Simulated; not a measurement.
Trial structure of Hf₂ZrSe₆, not yet relaxed:

```
CELL_PARAMETERS angstrom
3.72626 0.00000 0.00000
-1.86313 3.22704 0.00000
0.00000 0.00000 18.77207
ATOMIC_POSITIONS crystal
Zr 0.00000 0.00000 0.00000
Hf 0.00000 0.00000 0.33333
Hf 0.00000 0.00000 0.66667
Se 0.66667 0.33333 0.25196
Se 0.66667 0.33333 0.58529
Se 0.66667 0.33333 0.91863
Se 0.33333 0.66667 0.08137
Se 0.33333 0.66667 0.41471
Se 0.33333 0.66667 0.74804
```

Level of theory: DFT PBE, scalar-relativistic, plane waves, PAW. Cutoff 420 eV; k points 6×6×1 on the computed 9-atom cell (Γ-centred); Gaussian smearing, width 0.10 eV; no spin polarisation.

Formation energies are uncorrected and refer to the elements' standard structures at the same level.

Question: What does a single point on this coarse mesh give?

Answer: The pressure is 5.5 GPa (the mean over three directions, positive in compression), the largest force is 0.88 eV/Å, and the energy is −1.31 eV/atom against the elements. The shortest distance is 2.64 Å.

Question: Is it a good guess?

Answer: A fair one: relaxing gains about 0.04 eV/atom in 16 ionic steps and ends at −1.348 eV/atom on the finer mesh. The symmetry stays P-3m1 (No. 164). The volume per atom grows by 15.1 %, from 25.1 to 28.9 Å³. The shortest distance goes from 2.64 Å (Hf–Se and Zr–Se) to 2.69 Å (Hf–Se). The ratio c/a of the conventional cell changes by a factor of 1.10. Conventional cell: a = 3.781 Å, c = 20.990 Å. Zr has 6 Se at 2.70 Å; Hf has 6 Se at 2.69 Å; Se on its first site has 3 Hf at 2.69 Å; 2 more sites not described.

The last run used a 12×12×2 mesh (in the run's order of axes) for its 9-atom cell and Gaussian smearing of 0.02 eV. No dispersion correction is applied, so the spacing and binding between layers, chains or molecules are poorly described. Spin–orbit coupling, which can matter for Hf, is left out. The reference form of Se is held partly by dispersion forces, which this level lacks. The relaxation can't lower the symmetry of the start, and the grade says only how near the guess is to its own end. A structure relaxed within its symmetry needn't be a true minimum.

Wall times with 9 atoms in the input, where recorded: PBE single point, 9.6 s; PBE cell relaxation (2 runs), 1.9 to 10 min each. They ran on one thread of Arm Neoverse V1. Launch command: `dft run input.yaml --threads 1 --pin off --max-ram 2560MiB --backend cpu --events-out ev --progress --plain --runs-dir out`. This isn't a like-for-like benchmark. The hosts were shared, and the program was a development build.
